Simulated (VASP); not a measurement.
## NiGe: interstitial Li from one void to a neighbouring one

How hard is this move in NiGe: interstitial Li from one void to a neighbouring one? Both ends are relaxed first, then a band of images between them. The start is a cell from a database of measured crystal structures.

Main program and level: VASP 6.6.1; r2SCAN, spin-polarised from a ferromagnetic start; plane waves and PAW (Ge, Ni), in the first sound run; inputs show where later runs differ.

## (1) The host crystal

It takes space group Pnma (No. 62, orthorhombic). The conventional cell has a = 5.381 Å, b = 3.428 Å, c = 5.811 Å, α = 90.00°, β = 90.00°, γ = 90.00°. Ge has 6 Ni at 2.33 to 2.49 Å nearest. Ni has 6 Ge at 2.33 to 2.49 Å nearest. Farther neighbours are not listed.

## (2) Relax the host

The later steps need the crystal at this functional's own lattice; a raised cutoff keeps the stress reliable while the cell changes.

INCAR

```
SYSTEM = NiGe
PREC = Accurate
ENCUT = 360
EDIFF = 1E-06
NELM = 120
ISMEAR = 0
SIGMA = 0.1
LREAL = .FALSE.
ALGO = Normal
METAGGA = R2SCAN
LASPH = .TRUE.
NBANDS = 43
ISPIN = 2
MAGMOM = 0 0 0 0 1 1 1 1
LMAXMIX = 4
LORBIT = 11
LWAVE = .FALSE.
LCHARG = .FALSE.
KPAR = 3
IBRION = 2
NSW = 40
ISIF = 3
EDIFFG = -0.02
POTIM = 0.4
```

POSCAR

```
NiGe
1.0
    5.3810000000      0.0000000000      0.0000000000
    0.0000000000      3.4280000000      0.0000000000
    0.0000000000      0.0000000000      5.8110000000
Ge Ni
4 4
Direct
    0.3120000000      0.7500000000      0.9170000000
    0.6880000000      0.2500000000      0.0830000000
    0.1880000000      0.2500000000      0.4170000000
    0.8120000000      0.7500000000      0.5830000000
    0.4950000000      0.7500000000      0.3100000000
    0.5050000000      0.2500000000      0.6900000000
    0.0050000000      0.2500000000      0.8100000000
    0.9950000000      0.7500000000      0.1900000000
```

KPOINTS

```
Automatic mesh
0
Gamma
4 6 4
0 0 0
```

PAW data sets: Ge and Ni (PBE family, release 64).

The run is started by

```console
$ mpirun -np 3 vasp_std
```

Output:

```text
[banner, memory and clock lines left out]
running    3 mpi-ranks, on    1 nodes
 distrk:  each k-point on    1 cores,    3 groups
 distr:  one band on    1 cores,    1 groups

 POSCAR found type information on POSCAR GeNi
 POSCAR found :  2 types and       8 ions
|                                                                             |
|               ----> ADVICE to this user running VASP <----                  |
|                                                                             |
|     You enforced a specific xc type in the INCAR file but a different       |
|     [... a line on the potential file left out ...]
|     I HOPE YOU KNOW WHAT YOU ARE DOING!                                     |
|                                                                             |

 LDA part: xc-table for (None), standard interpolation
 POSCAR, INCAR and KPOINTS ok, starting setup
 FFT: planning ... GRIDC
 FFT: planning ... GRID_SOFT
 FFT: planning ... GRID
 WAVECAR not read
 entering main loop
       N       E                     dE             d eps       ncg     rms          rms(c)
DAV:   1     0.267569411265E+03    0.26757E+03   -0.19292E+04  6192   0.117E+03
DAV:   2    -0.872815869289E+02   -0.35485E+03   -0.33506E+03  6215   0.291E+02
DAV:   3    -0.114993333775E+03   -0.27712E+02   -0.26589E+02  7149   0.968E+01
DAV:   4    -0.115579717185E+03   -0.58638E+00   -0.58359E+00  7279   0.139E+01
DAV:   5    -0.115589953521E+03   -0.10236E-01   -0.10235E-01  8626   0.152E+00    0.235E+01
DAV:   6    -0.118200397329E+03   -0.26104E+01   -0.77092E+01  7065   0.130E+02    0.338E+01
DAV:   7    -0.105205480796E+03    0.12995E+02   -0.25045E+01  7299   0.772E+01    0.560E+00
DAV:   8    -0.105460385243E+03   -0.25490E+00   -0.31811E+00  8234   0.169E+01    0.335E+00
DAV:   9    -0.105446625147E+03    0.13760E-01   -0.29634E-01  7594   0.493E+00    0.137E+00
DAV:  10    -0.105448391905E+03   -0.17668E-02   -0.27675E-02  8273   0.196E+00    0.557E-01
DAV:  11    -0.105450029365E+03   -0.16375E-02   -0.10314E-02  8695   0.101E+00    0.226E-01
DAV:  12    -0.105450786639E+03   -0.75727E-03   -0.27909E-03  7618   0.654E-01    0.900E-02
DAV:  13    -0.105450857072E+03   -0.70432E-04   -0.28553E-04  7334   0.161E-01    0.415E-02
DAV:  14    -0.105450856364E+03    0.70814E-06   -0.32150E-05  6958   0.459E-02    0.162E-02
DAV:  15    -0.105450853273E+03    0.30907E-05   -0.34593E-06  6042   0.122E-02    0.485E-03
DAV:  16    -0.105450853226E+03    0.46651E-07   -0.80837E-07  3578   0.960E-03
   1 F= -.10545085E+03 E0= -.10544769E+03  d E =-.105451E+03  mag=    -0.0000
 curvature:   0.00 expect dE= 0.000E+00 dE for cont linesearch  0.000E+00
 trial: gam= 0.00000 g(F)=  0.261E-02 g(S)=  0.256E-01 ort = 0.000E+00 (trialstep = 0.100E+01)
 search vector abs. value=  0.282E-01
 bond charge predicted
       N       E                     dE             d eps       ncg     rms          rms(c)
DAV:   1    -0.105814002879E+03   -0.36315E+00   -0.29685E+00  6999   0.201E+01    0.556E+00
DAV:   2    -0.106236114871E+03   -0.42211E+00   -0.41722E+00  7095   0.314E+01    0.715E+00
DAV:   3    -0.105448575549E+03    0.78754E+00   -0.17482E+00  7024   0.208E+01    0.756E-01
DAV:   4    -0.105462422560E+03   -0.13847E-01   -0.64112E-02  6346   0.108E+00    0.506E-01
DAV:   5    -0.105459826674E+03    0.25959E-02   -0.45603E-03  7993   0.928E-01    0.938E-02
DAV:   6    -0.105459917288E+03   -0.90614E-04   -0.73324E-04  6609   0.143E-01    0.377E-02
DAV:   7    -0.105459914281E+03    0.30072E-05   -0.38951E-05  8082   0.506E-02    0.132E-02
DAV:   8    -0.105459907902E+03    0.63794E-05   -0.30363E-06  5668   0.904E-03    0.373E-03
DAV:   9    -0.105459907057E+03    0.84414E-06   -0.26528E-07  3504   0.547E-03
   2 F= -.10545991E+03 E0= -.10545697E+03  d E =-.905383E-02  mag=     0.0000
[... from here on, the cycles between the ionic steps are left out ...]
   3 F= -.10546127E+03 E0= -.10545828E+03  d E =-.104196E-01  mag=    -0.0000
   4 F= -.10546333E+03 E0= -.10546056E+03  d E =-.205610E-02  mag=     0.0000
   5 F= -.10546460E+03 E0= -.10546225E+03  d E =-.332690E-02  mag=    -0.0000
   6 F= -.10546461E+03 E0= -.10546223E+03  d E =-.333633E-02  mag=    -0.0000
   7 F= -.10546515E+03 E0= -.10546282E+03  d E =-.544789E-03  mag=    -0.0000
   8 F= -.10546536E+03 E0= -.10546308E+03  d E =-.751954E-03  mag=    -0.0000
   9 F= -.10546560E+03 E0= -.10546336E+03  d E =-.239806E-03  mag=     0.0000
  10 F= -.10546560E+03 E0= -.10546336E+03  d E =-.238312E-03  mag=    -0.0000
 curvature:  -1.07 expect dE=-0.200E-03 dE for cont linesearch -0.759E-07
 trial: gam= 0.23859 g(F)=  0.129E-03 g(S)=  0.584E-04 ort =-0.887E-05 (trialstep = 0.975E+00)
 search vector abs. value=  0.246E-03
 bond charge predicted
       N       E                     dE             d eps       ncg     rms          rms(c)
DAV:   1    -0.105465774966E+03   -0.17503E-03   -0.22172E-02  6494   0.677E-01    0.806E-02
DAV:   2    -0.105465794427E+03   -0.19461E-04   -0.62468E-04  8740   0.284E-01    0.645E-02
DAV:   3    -0.105465747978E+03    0.46450E-04   -0.20549E-04  7030   0.210E-01    0.368E-02
DAV:   4    -0.105465731301E+03    0.16676E-04   -0.28754E-05  8146   0.719E-02    0.555E-03
DAV:   5    -0.105465731697E+03   -0.39574E-06   -0.55628E-06  6462   0.157E-02
  11 F= -.10546573E+03 E0= -.10546351E+03  d E =-.132277E-03  mag=     0.0000
 trial-energy change:   -0.000132  1 .order   -0.000136   -0.000181   -0.000091
 step:   1.9636(harm=  1.9636)  dis= 0.00203  next Energy=  -105.465782 (dE=-0.182E-03)
 reached required accuracy - stopping structural energy minimisation
```

It took 8.8 min on 3 MPI ranks of Intel Xeon 6975P-C (Granite Rapids), shared host; peak memory 0.88 GiB.

Lines that name or quote the potential files are left out of all logs, and their timing lines are given in words.

From OUTCAR (step 2):

```text
ion  position               nearest neighbor table
   1  0.312  0.750  0.917-   8 2.33   6 2.40   6 2.40   7 2.46   7 2.46   5 2.49   2 2.82   2 2.82

  LATTYP: Found a simple orthorhombic cell.
 ALAT       =     3.4280000000
 B/A-ratio  =     1.5697199533
 C/A-ratio  =     1.6951575263

 Subroutine GETGRP returns: Found  8 space group operations
 (whereof  2 operations were pure point group operations)

The static configuration has the point symmetry S_2 .
 The point group associated with its full space group is D_2h.

 Found     36 irreducible k-points:

   k-points           NKPTS =     36   k-points in BZ     NKDIM =     36   number of bands    NBANDS=     43

   dimension x,y,z NGX =    36 NGY =   24 NGZ =   36
   dimension x,y,z NGXF=    72 NGYF=   48 NGZF=   72

   ENCUT  =  360.0 eV  26.46 Ry    5.14 a.u.   8.32  5.30  8.99*2*pi/ulx,y,z

   NELECT =      56.0000    total number of electrons

 k-points in reciprocal lattice and weights: Automatic mesh
   0.00000000  0.00000000  0.00000000       0.010
   0.25000000  0.00000000  0.00000000       0.021
   0.50000000  0.00000000  0.00000000       0.010
   0.00000000  0.16666667  0.00000000       0.021
   0.25000000  0.16666667  0.00000000       0.042
   0.50000000  0.16666667  0.00000000       0.021
   0.00000000  0.33333333  0.00000000       0.021
   0.25000000  0.33333333  0.00000000       0.042
   0.50000000  0.33333333  0.00000000       0.021
[...]
0.25000000  0.50000000  0.50000000       0.021
   0.50000000  0.50000000  0.50000000       0.010

 average (electrostatic) potential at core
       1 -32.7105       2 -32.7105       3 -32.7105       4 -32.7105       5 -89.0690
       6 -89.0690       7 -89.0690       8 -89.0690

 E-fermi :   7.9323

 spin component 1
 k-point     1 :       0.0000    0.0000    0.0000
  band No.  band energies     occupation
    ...
     24       6.0341      1.00000
     25       6.0861      1.00000
     26       6.6836      1.00000
     27       6.8882      1.00000
     28       7.2681      1.00000
     29       8.6083      0.00000
     30       8.6514      0.00000
     31      12.3045      0.00000
     32      12.3545      0.00000
     33      12.8125      0.00000
    ...

 k-point     2 :       0.2500    0.0000    0.0000
  band No.  band energies     occupation
    ...
     23       6.0102      1.00000
     24       6.0560      1.00000
     25       6.1235      1.00000
     26       6.3968      1.00000
     27       7.1656      1.00000
     28       8.0816      0.01734
     29       9.3616      0.00000
     30      10.0951      0.00000
     31      11.5235      0.00000
     32      11.5549      0.00000
    ...

 k-point     3 :       0.5000    0.0000    0.0000
  band No.  band energies     occupation
    ...
     22       5.6581      1.00000
     23       6.1024      1.00000
     24       6.1024      1.00000
     25       6.1451      1.00000
     26       6.1451      1.00000
     27       8.5615      0.00000
     28       8.5615      0.00000
     29       9.6865      0.00000
     30       9.6865      0.00000
     31      11.3786      0.00000
    ...

 k-point     4 :       0.0000    0.1667    0.0000
  band No.  band energies     occupation
    ...
     24       6.1206      1.00000
     25       6.3754      1.00000
     26       6.7009      1.00000
     27       6.7643      1.00000
     28       6.9820      1.00000
     29       8.6371      0.00000
     30       9.0358      0.00000
     31       9.7249      0.00000
     32      10.2164      0.00000
     33      11.3660      0.00000
    ...

 k-point     5 :       0.2500    0.1667    0.0000
  band No.  band energies     occupation
    ...
     24       6.1725      1.00000
     25       6.3814      1.00000
     26       6.5408      1.00000
     27       6.8641      1.00000
     28       7.2752      1.00000
     29       8.9305      0.00000
     30       9.9269      0.00000
     31      10.3491      0.00000
     32      10.5094      0.00000
     33      10.9538      0.00000
    ...

 k-point     6 :       0.5000    0.1667    0.0000
  band No.  band energies     occupation
    ...
     24       6.1160      1.00000
     25       6.3487      1.00000
     26       6.3487      1.00000
     27       7.8164      0.94936
     28       7.8164      0.94936
     29       8.8416      0.00000
     30       8.8416      0.00000
     31      10.9444      0.00000
     32      10.9444      0.00000
     33      11.7899      0.00000
    ...

  Total       -0.0071765     -0.0191294      0.0545181     -0.0000000      0.0000000      0.0000000
  in kB       -0.1084486     -0.2890745      0.8238517     -0.0000000      0.0000000      0.0000000
  external PRESSURE =       0.1421095 kB  Pullay stress =       0.0000000 kB

  energy-cutoff  :      360.00
  volume of cell :      106.02
      direct lattice vectors                 reciprocal lattice vectors
     5.381687988 -0.000000000  0.000000000     0.185815306 -0.000000000  0.000000000
     0.000000000  3.383888664  0.000000000     0.000000000  0.295517997  0.000000000
     0.000000000  0.000000000  5.821935865     0.000000000  0.000000000  0.171764173

 POSITION                                       TOTAL-FORCE (eV/Angst)
 -----------------------------------------------------------------------------------
      1.66512      2.53792      5.33574         0.009247     -0.000000      0.007225
      3.71657      0.84597      0.48620        -0.009247      0.000000     -0.007225
      1.02573      0.84597      2.42477        -0.009247      0.000000      0.007225
      4.35596      2.53792      3.39717         0.009247     -0.000000     -0.007225
      2.67148      2.53792      1.79719        -0.006048      0.000000     -0.007367
      2.71021      0.84597      4.02474         0.006048     -0.000000      0.007367
      0.01937      0.84597      4.70816         0.006048     -0.000000     -0.007367
      5.36232      2.53792      1.11377        -0.006048      0.000000      0.007367
 -----------------------------------------------------------------------------------
    total drift:                                0.000000      0.000000     -0.000000

  FREE ENERGIE OF THE ION-ELECTRON SYSTEM (eV)
  ---------------------------------------------------
  free  energy   TOTEN  =      -105.4657316970 eV

  energy  without entropy=     -105.4612976984  energy(sigma->0) =     -105.46351470

 reached required accuracy - stopping structural energy minimisation

 total charge
# of ion       s       p       d       tot
------------------------------------------
    1        1.143   1.232   0.123   2.498
    2        1.143   1.232   0.123   2.498
    3        1.143   1.232   0.123   2.498
    4        1.143   1.232   0.123   2.498
    5        0.472   0.562   8.456   9.490
    6        0.472   0.562   8.456   9.490
    7        0.472   0.562   8.456   9.490
    8        0.472   0.562   8.456   9.490
--------------------------------------------------
tot          6.459   7.177  34.316  47.952

 magnetization (x)
# of ion       s       p       d       tot
------------------------------------------
    1        0.000   0.000   0.000   0.000
    2        0.000   0.000   0.000   0.000
    3        0.000   0.000   0.000   0.000
    4        0.000   0.000   0.000   0.000
    5       -0.000   0.000  -0.000   0.000
    6       -0.000   0.000  -0.000   0.000
    7       -0.000   0.000  -0.000   0.000
    8       -0.000   0.000  -0.000   0.000
--------------------------------------------------
tot          0.000   0.000  -0.000   0.000

[... 1 further part left out ...]
```

CONTCAR:

```
NiGe
   1.00000000000000
     5.3816879881853463   -0.0000000000000000    0.0000000000000000
     0.0000000000000000    3.3838886641617152    0.0000000000000000
     0.0000000000000000    0.0000000000000000    5.8219358654015156
  Ge              Ni
     4     4
Direct
     0.3094040992591899    0.7500000000000000    0.9164884885414808
     0.6905959007408100    0.2500000000000000    0.0835115114585190
     0.1905959007408101    0.2500000000000000    0.4164884885414810
     0.8094040992591900    0.7500000000000000    0.5835115114585192
     0.4964012058279385    0.7500000000000000    0.3086935840642518
     0.5035987941720613    0.2500000000000000    0.6913064159357484
     0.0035987941720615    0.2500000000000000    0.8086935840642516
     0.9964012058279387    0.7500000000000000    0.1913064159357482
```

The moments of the start collapse, so the state is non-magnetic; other starts or orders were not tried. The k-mesh is coarse for a metal. The PAW data sets were made with PBE, which is usual practice but a small mismatch for other functionals. The data set Ge keeps the semicore shell frozen, which is cheaper and a little less accurate. The run keeps the 8 symmetry operations of its start, so it cannot find a distortion of lower symmetry.

The steps of the relaxation:

```
step  energy less that of the first step (eV)  largest force (eV/Å)  pressure (GPa)  volume (Å³)
   1                                   0.0000                0.1125           -1.91       107.19
   2                                  -0.0091                0.0634            1.09       105.22
   3                                  -0.0104                0.0769            0.26       105.74
   4                                  -0.0125                0.0502            0.21       105.82
   5                                  -0.0137                0.0540            0.04       105.94
   6                                  -0.0138                0.0512            0.06       105.93
   7                                  -0.0143                0.0312           -0.09       106.03
   8                                  -0.0145                0.0263           -0.23       106.16
   9                                  -0.0147                0.0213            0.07       106.00
  10                                  -0.0147                0.0213            0.06       106.00
  11                                  -0.0149                0.0117            0.01       106.02
```

```
conventional cell, symmetrised  before  after  change
                         a (Å)   5.381  5.382  +0.0 %
                         b (Å)   3.428  3.384  -1.3 %
                         c (Å)   5.811  5.822  +0.2 %
              volume (Å³/atom)   13.40  13.25  -1.1 %
```

The atoms that moved most (Å, as changes of fractional coordinates times the final cell):

```
atom      dx     dy      dz  length
 Ge4  -0.014  0.000   0.003   0.014
 Ge2   0.014  0.000   0.003   0.014
 Ge3   0.014  0.000  -0.003   0.014
 Ge1  -0.014  0.000  -0.003   0.014
 Ni6  -0.008  0.000   0.008   0.011
 Ni7  -0.008  0.000  -0.008   0.011
 Ni8   0.008  0.000   0.008   0.011
 Ni5   0.008  0.000  -0.008   0.011
```

Final coordinates:

```cif
data_structure
_symmetry_space_group_name_H-M 'P 1'
_symmetry_Int_Tables_number 1
_cell_length_a 5.3817
_cell_length_b 3.3839
_cell_length_c 5.8219
_cell_angle_alpha 90.000
_cell_angle_beta 90.000
_cell_angle_gamma 90.000
_cell_volume 106.02
loop_
_atom_site_label
_atom_site_type_symbol
_atom_site_fract_x
_atom_site_fract_y
_atom_site_fract_z
_atom_site_occupancy
Ge1 Ge 0.30940 0.75000 0.91649 1
Ge2 Ge 0.69060 0.25000 0.08351 1
Ge3 Ge 0.19060 0.25000 0.41649 1
Ge4 Ge 0.80940 0.75000 0.58351 1
Ni5 Ni 0.49640 0.75000 0.30869 1
Ni6 Ni 0.50360 0.25000 0.69131 1
Ni7 Ni 0.00360 0.25000 0.80869 1
Ni8 Ni 0.99640 0.75000 0.19131 1
```

Numbers from this step:

| Quantity | Value |
| --- | --- |
| electronic cycles | 82 |
| electrons | 56 |
| free energy (TOTEN) | -105.4657 eV |
| energy at zero smearing | -105.4635 eV |
| Fermi energy | 7.932 eV |
| labelled metallic, from the levels on this mesh | yes |

The spin moment in the PAW sphere vanishes on all atoms.

The run ended after 11 ionic steps, 0.015 eV below its first step, once forces and stress met EDIFFG = -0.02.

[end of part 1 of 4]

[Lines on the potential files, build, host, timing and source positions are cut from VASP's logs without a mark.]

[Logs are printed without paths, hosts, clocks, repeated set-up lines and the standing remarks that a program may print on its own settings, such as how far it seeks lower states.]

[Hosts, paths, dates, database ids (printed as entryN), source tags and the programs' standing remarks are cut or masked in the printed files.]

[Runs that stopped without an error message from VASP are left out.]
